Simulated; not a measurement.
Level of theory: DFT PBE, scalar-relativistic, plane waves, PAW. Cutoff 420 eV, Γ-centred meshes of about 0.25 Å⁻¹ or finer for metals and 0.3 Å⁻¹ for insulators (2π included), Gaussian smearing. No spin polarisation.

Temperature and zero-point effects are left out.

Two forms of Rb₃Zn₂ were relaxed alike.

A.

```
Rb Zn
1.0
     4.24403    2.45029    4.16525
    -4.24403    2.45029    4.16525
     0.00000   -4.90058    4.16525
Rb Zn
3 2
Cartesian
  -2.1220 1.2251 2.0826
  0.0000 -2.4503 2.0826
  2.1220 1.2251 2.0826
  0.0000 0.0000 7.5197
  0.0000 0.0000 4.9760
```

B.

```
Rb Zn
1.0
    -3.52942    3.52942    5.23577
     3.52942   -3.52942    5.23577
     3.52942    3.52942   -5.23577
Rb Zn
3 2
Direct
  0.75000 0.25000 0.50000
  0.25000 0.75000 0.50000
  0.00000 0.00000 0.00000
  0.62068 0.62068 0.00000
  0.37932 0.37932 0.00000
```

Question: Which is lower in energy, and by how much?

Answer: B is lower, by 13 meV/atom. A has space group R-3m (No. 166), 52.0 Å³/atom and no gap on its mesh; B has space group I4/mmm (No. 139), 52.2 Å³/atom and no gap. Counting all near atoms (those within 1.25 times the shortest distance at each site; a plus sign parts nearer from farther groups; a slash parts the counts of unlike sites), A has Rb 2+8, Zn 1 and B has Rb 4+4/2+8, Zn 1. Even the lower one lies +0.17 eV/atom against the reference forms of the elements (uncorrected), so neither is stable at this level. In A, around Rb lie 2 Zn at 3.79 Å, 4 Rb at 4.24 Å, 4 Zn at 4.43 Å and 4 Rb at 4.83 Å; around Zn lie 1 Zn at 2.54 Å, 3 Rb at 3.79 Å and 6 Rb at 4.43 Å. In B, around Rb on a site of symmetry -4m2 lie 4 Zn at 3.78 Å and 4 Rb at 4.39 Å; Rb on a site of symmetry 4/mmm has 2 Zn at 3.97 Å and 8 Rb at 4.39 Å; around Zn lie 1 Zn at 2.53 Å and 5 Rb at 3.78–3.97 Å. Both come from trial cells of a structure search, whose lowest cell (R-3c, 55.1 Å³/atom) lies 27 meV/atom below the lower of the two.

The k mesh leaves some 4 meV/atom of noise in the energy of each metallic cell. With atoms moved at random, A came back. B had no clear such test and can be a saddle point. Some candidate types were left out of the draw beforehand, so a known form may be missing.

Timing: 3 of the runs behind this (PBE cell relaxation; inputs of 5 to 10 atoms) took 64 s to 9 min of wall time each, on one thread of Arm Neoverse V1. Launch command: `dft run input.yaml --threads 1 --pin off --max-ram 2560MiB --backend cpu --events-out ev --progress --plain --runs-dir out`. The hosts were shared, and the program was a development build.
